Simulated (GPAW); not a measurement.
# CdO (Fm-3m) in GPAW: further runs

One crystal, CdO, is run at these levels: TB-mBJ, PBE, GLLB-SC, r2SCAN; tasks: single point, density of states, band structure.

Everything below comes from runs of GPAW 26.7.0. Logs are shortened: lines on timing, memory, paths and dates and some standing lists are left out, and cuts for length are marked. The log counts tension as positive stress, the text compression.

## (1) Starting point

Symmetry: Fm-3m, No. 225, cubic system. Conventional cell: a = 4.211 Å, b = 4.211 Å, c = 4.211 Å, α = 90.00°, β = 90.00°, γ = 90.00°. Around Cd (site symmetry m-3m) lie 6 O at 2.11 Å. Around O (site symmetry m-3m) lie 6 Cd at 2.11 Å.

The cell was built by a generator and isn't the measured one.

## (2) Single point, TB-mBJ

File run.py:

```python
from ase import Atoms
from ase.dft.bandgap import bandgap
from ase.io import write
from gpaw import GPAW, PW

atoms = Atoms(['Cd', 'O'],
              cell=[[0.0, 2.1055, 2.1055],
                    [2.1055, 0.0, 2.1055],
                    [2.1055, 2.1055, 0.0]],
              scaled_positions=[[0.0, 0.0, 0.0],
                                [0.5, 0.5, 0.5]],
              pbc=True)

calc = GPAW(mode=PW(600),
            xc='TB09',
            kpts={'size': (8, 8, 8), 'gamma': True},
            occupations={'name': 'fermi-dirac', 'width': 0.05},
            nbands=18,
            convergence={'density': 1e-05, 'energy': 1e-05},
            eigensolver='cg',
            maxiter=150,
            txt='gpaw.txt')
atoms.calc = calc
energy = atoms.get_potential_energy()
calc.write('gs.gpw')
write('result.traj', atoms)
print('Fermi level:', round(calc.get_fermi_level(), 4), 'eV')
print(f'Gap: {bandgap(calc)[0]:.4f} eV, direct: {bandgap(calc, direct=True)[0]:.4f} eV')
```

Potentials or basis: GPAW PAW data sets for LDA (gpaw-data 1.2.1), pw.

Command:

```sh
> OMP_NUM_THREADS=1 python run.py
```

gpaw.txt:

```text
___ ___ ___ _ _ _
 |   |   |_  | | | |
 | | | | | . | | | |
 |__ |  _|___|_____|  26.7.0
 |___|_|

Input parameters:
  convergence: {density: 1e-05,
                energy: 1e-05}
  eigensolver: cg
  kpts: {gamma: True,
         size: (8, 8, 8)}
  maxiter: 150
  mode: {ecut: 600.0,
         name: pw}
  nbands: 18
  occupations: {name: fermi-dirac,
                width: 0.05}
  xc: TB09

System changes: positions, numbers, cell, pbc, initial_charges, initial_magmoms

Initialize ...

species:
  Cd:
    name:    Cadmium
    Z:       48.0
    valence: 12
    core:    36
    charge:  0.0  # [|e|]
    compensation charges:
      type: gauss
      rc: 0.38  # [Å]
      lmax: 2
    cutoffs:
      filter: 2.12  # [Å]
      core: 2.62  # [Å]
    projectors
    | kind |    occ | energy [eV] | rcut [Å] |
    |------|--------|-------------|----------|
    |   5s |  2.000 |      -5.950 |    1.191 |
    |   5p |  0.000 |      -1.328 |    1.228 |
    |   4d | 10.000 |     -11.904 |    1.164 |
    |    s |        |      21.261 |    1.191 |
    |    p |        |      25.883 |    1.228 |
    |    d |        |      15.307 |    1.164 |

    Using partial waves for Cd as LCAO basis

  O:
    name:    Oxygen
    Z:       8.0
    valence: 6
    core:    2
    charge:  0.0  # [|e|]
    compensation charges:
      type: gauss
      rc: 0.21  # [Å]
      lmax: 2
    cutoffs:
      filter: 1.17  # [Å]
      core: 0.83  # [Å]
    projectors
    | kind |    occ | energy [eV] | rcut [Å] |
    |------|--------|-------------|----------|
    |   2s |  2.000 |     -23.752 |    0.688 |
    |   2p |  4.000 |      -9.195 |    0.598 |
    |    s |        |       3.459 |    0.688 |
    |    p |        |      18.016 |    0.598 |
    |    d |        |       0.000 |    0.619 |

    Using partial waves for O as LCAO basis

Reference energy: -154063.874720  # eV

Spin-paired calculation

Convergence criteria:
 Maximum [total energy] change in last 3 cyles: 1e-05 eV / valence electron
 Maximum integral of absolute [dens]ity change: 1e-05 electrons / valence electron
 Maximum integral of absolute [eigenst]ate change: 4e-08 eV^2 / valence electron
 Maximum number of scf [iter]ations: 150
 (Square brackets indicate name in SCF output, whereas a 'c' in
 the SCF output indicates the quantity has converged.)

Symmetries present (total): 48

  ( 1  0  0)  ( 1  0  0)  ( 1  0  0)  ( 1  0  0)  ( 1  0 -1)  ( 1  0 -1)
  ( 1  0 -1)  ( 1 -1  0)  ( 0  1  0)  ( 0  0  1)  ( 1  0  0)  ( 1 -1  0)
  ( 1 -1  0)  ( 1  0 -1)  ( 0  0  1)  ( 0  1  0)  ( 1 -1  0)  ( 1  0  0)

  ( 1  0 -1)  ( 1  0 -1)  ( 1 -1  0)  ( 1 -1  0)  ( 1 -1  0)  ( 1 -1  0)
  ( 0  1 -1)  ( 0  0 -1)  ( 1  0  0)  ( 1  0 -1)  ( 0 -1  1)  ( 0 -1  0)
  ( 0  0 -1)  ( 0  1 -1)  ( 1  0 -1)  ( 1  0  0)  ( 0 -1  0)  ( 0 -1  1)

  ( 0  1  0)  ( 0  1  0)  ( 0  1  0)  ( 0  1  0)  ( 0  1 -1)  ( 0  1 -1)
  ( 1  0  0)  ( 0  1 -1)  ( 0  0  1)  (-1  1  0)  ( 1  0 -1)  ( 0  1  0)
  ( 0  0  1)  (-1  1  0)  ( 1  0  0)  ( 0  1 -1)  ( 0  0 -1)  (-1  1  0)

  ( 0  1 -1)  ( 0  1 -1)  ( 0  0  1)  ( 0  0  1)  ( 0  0  1)  ( 0  0  1)
  ( 0  0 -1)  (-1  1  0)  ( 1  0  0)  ( 0  1  0)  ( 0 -1  1)  (-1  0  1)
  ( 1  0 -1)  ( 0  1  0)  ( 0  1  0)  ( 1  0  0)  (-1  0  1)  ( 0 -1  1)

  ( 0  0 -1)  ( 0  0 -1)  ( 0  0 -1)  ( 0  0 -1)  ( 0 -1  1)  ( 0 -1  1)
  ( 1  0 -1)  ( 0  1 -1)  ( 0 -1  0)  (-1  0  0)  ( 1 -1  0)  ( 0  0  1)
  ( 0  1 -1)  ( 1  0 -1)  (-1  0  0)  ( 0 -1  0)  ( 0 -1  0)  (-1  0  1)

  ( 0 -1  1)  ( 0 -1  1)  ( 0 -1  0)  ( 0 -1  0)  ( 0 -1  0)  ( 0 -1  0)
  ( 0 -1  0)  (-1  0  1)  ( 1 -1  0)  ( 0  0 -1)  ( 0 -1  1)  (-1  0  0)
  ( 1 -1  0)  ( 0  0  1)  ( 0 -1  1)  (-1  0  0)  ( 1 -1  0)  ( 0  0 -1)

  (-1  1  0)  (-1  1  0)  (-1  1  0)  (-1  1  0)  (-1  0  1)  (-1  0  1)
  ( 0  1  0)  ( 0  1 -1)  (-1  0  1)  (-1  0  0)  ( 0  0  1)  ( 0 -1  1)
  ( 0  1 -1)  ( 0  1  0)  (-1  0  0)  (-1  0  1)  ( 0 -1  1)  ( 0  0  1)

  (-1  0  1)  (-1  0  1)  (-1  0  0)  (-1  0  0)  (-1  0  0)  (-1  0  0)
  (-1  1  0)  (-1  0  0)  ( 0  0 -1)  ( 0 -1  0)  (-1  1  0)  (-1  0  1)
  (-1  0  0)  (-1  1  0)  ( 0 -1  0)  ( 0  0 -1)  (-1  0  1)  (-1  1  0)

512 k-points: 8 x 8 x 8 Monkhorst-Pack grid + [1/16,1/16,1/16]
29 k-points in the irreducible part of the Brillouin zone
       k-points in crystal coordinates                weights
   0:     0.00000000    0.00000000    0.00000000          1/512
   1:     0.12500000    0.12500000    0.00000000          6/512
   2:     0.12500000    0.12500000    0.12500000          8/512
   3:     0.25000000    0.12500000    0.12500000         12/512
   4:     0.25000000    0.25000000    0.00000000          6/512
   5:     0.25000000    0.25000000    0.12500000         24/512
   6:     0.25000000    0.25000000    0.25000000          8/512
   7:     0.37500000    0.25000000   -0.37500000         24/512
   8:     0.37500000    0.25000000    0.12500000         24/512
   9:     0.37500000    0.25000000    0.25000000         24/512
          ...
  28:     0.50000000    0.50000000    0.50000000          4/512

Wave functions: Plane wave expansion
  Cutoff energy: 600.000 eV
  Number of coefficients (min, max): 609, 636
  Pulay-stress correction: 0.000000 eV/Ang^3 (de/decut=0.000000)
  Using FFTW library
  ScaLapack parameters: grid=1x1, blocksize=None
  Wavefunction extrapolation:
    Improved wavefunction reuse through dual PAW basis

Occupation numbers: Fermi-Dirac:
  width: 0.0500  # eV

Eigensolver
   CG(niter=4, rtol=3.0e-01)

Densities:
  Coarse grid: 18*18*18 grid
  Fine grid: 36*36*36 grid
  Total Charge: 0.000000

Density mixing:
  Method: separate
  Backend: msr1
  Linear mixing parameter: 0.05
  old densities: 10
  Width of damping distribution: 1.1
  Damping of long wavelength oscillations: 20

Hamiltonian:
  XC and Coulomb potentials evaluated on a 36*36*36 grid
  Using the TB09 Exchange-Correlation functional
  External potential:
    NoExternalPotential

XC parameters: TB09 with 2 nearest neighbor stencil

Number of atoms: 2
Number of atomic orbitals: 13
Number of bands in calculation: 18
Number of valence electrons: 18
Bands to converge: occupied

... initialized

Initializing position-dependent things.

Density initialized from atomic densities
Creating initial wave functions:
  13 bands from LCAO basis set
  5 bands from random numbers

              O

       Cd

Atomic positions and initial magnetic moments

Positions:
   0 Cd     0.000000    0.000000    0.000000    ( 0.0000,  0.0000,  0.0000)
   1 O      2.105500    2.105500    2.105500    ( 0.0000,  0.0000,  0.0000)

Unit cell:
           periodic     x           y           z      points  spacing
  1. axis:    yes    0.000000    2.105500    2.105500    18     0.1351
  2. axis:    yes    2.105500    0.000000    2.105500    18     0.1351
  3. axis:    yes    2.105500    2.105500    0.000000    18     0.1351

  Lengths:   2.977627   2.977627   2.977627
  Angles:   60.000000  60.000000  60.000000

Effective grid spacing dv^(1/3) = 0.1474

iter:   1  4270.015860
iter:   2  4273.838964   +1.64  -1.06
iter:   3  4274.832567   +0.71  -1.05
iter:   4  4279.217702   +0.06  -1.11
iter:   5  4285.338327   -0.08  -1.27
iter:   6  4289.497293   -0.62  -1.55
iter:   7  4295.420062   -0.61  -1.76
iter:   8  4293.167053   -1.01  -1.79
iter:   9  4294.429669   -1.23  -2.35
iter:  10  4293.432263   -1.74  -2.27
iter:  11  4293.029862   -1.71  -2.65
iter:  12  4292.740360   -2.45  -2.57
iter:  13  4293.089423   -2.77  -3.17
iter:  14  4292.892285   -3.07  -3.09
iter:  15  4292.832644   -3.14  -3.53
iter:  16  4292.867008   -3.94  -3.45
iter:  17  4292.875090   -4.72  -3.37
iter:  18  4292.867713   -5.17  -3.29
iter:  19  4292.888106   -3.74  -3.14
iter:  20  4292.903685   -4.15  -3.06
iter:  21  4292.936652   -4.02  -3.01
iter:  22  4292.908712   -4.28  -3.04
iter:  23  4292.848354   -4.67  -3.09
iter:  24  4292.831105   -4.84  -3.21
iter:  25  4292.767562   -4.12  -3.27
iter:  26  4292.750054   -4.47  -3.90
iter:  27  4292.723448   -4.78  -3.82
iter:  28  4292.725732   -5.06  -4.75
iter:  29  4292.705525   -5.44  -4.67
iter:  30  4292.716772   -5.49  -4.59
iter:  31  4292.706341   -5.74  -4.51
iter:  32  4292.709019   -6.11  -4.40
iter:  33  4292.704586   -6.40  -4.91
iter:  34  4292.705198   -6.81  -4.83
iter:  35  4292.706003   -7.34  -4.97
iter:  36  4292.707141   -7.42c -4.97
iter:  37  4292.707702   -7.54c -5.63c
iter:  38  4292.708326   -8.00c -5.63c
iter:  39  4292.708446   -8.41c -5.99c
iter:  40  4292.708208   -8.90c -6.07c
iter:  41  4292.708423   -9.13c -6.59c
iter:  42  4292.708297   -9.23c -6.51c
iter:  43  4292.708269c  -9.16c -6.87c

Converged after 43 iterations.

Dipole moment: (0.000000, 0.000000, 0.000000) |e|*Ang

Energy contributions relative to reference atoms: (reference = -154063.874720)

Kinetic:       +144.755905
Potential:     -122.142939
External:        +0.000000
XC:            +4270.775059
Entropy (-ST):   -0.000000
Local:           -0.679756
SIC:             +0.000000
--------------------------
Free energy:   +4292.708269
Extrapolated:  +4292.708269

Showing only first 2 kpts
 Kpt  Band  Eigenvalues  Occupancy
  0     7      9.85882    2.00000
  0     8      9.85919    2.00000
  0     9     14.97704    0.00000
  0    10     30.55360    0.00000

  1     7      9.91766    2.00000
  1     8     10.06121    2.00000
  1     9     16.50740    0.00000
  1    10     29.24664    0.00000

Fermi level: 14.10843

Gap: 2.044 eV
Transition (v -> c):
  (s=0, k=28, n=8, [0.50, 0.50, 0.50]) -> (s=0, k=0, n=9, [0.00, 0.00, 0.00])
Direct/indirect transitions are different
Direct gap: 5.118 eV
Transition at: (s=0, k=0, n=8, [0.00, 0.00, 0.00])
Writing to gs.gpw (mode='')
```

Run time: 48 s. Hardware: 1 thread of Intel Xeon Platinum 8375C at 2.90GHz (Ice Lake), shared host; peak memory 0.25 GiB.

What came out:

| Property | Result |
| --- | --- |
| Band gap on the k mesh | 2.04 eV, indirect (least direct gap 5.12 eV) |

Caveat: a model potential gives levels but no total energy. A k mesh can miss the band edges.

(Part 1 of 2 ends here.)
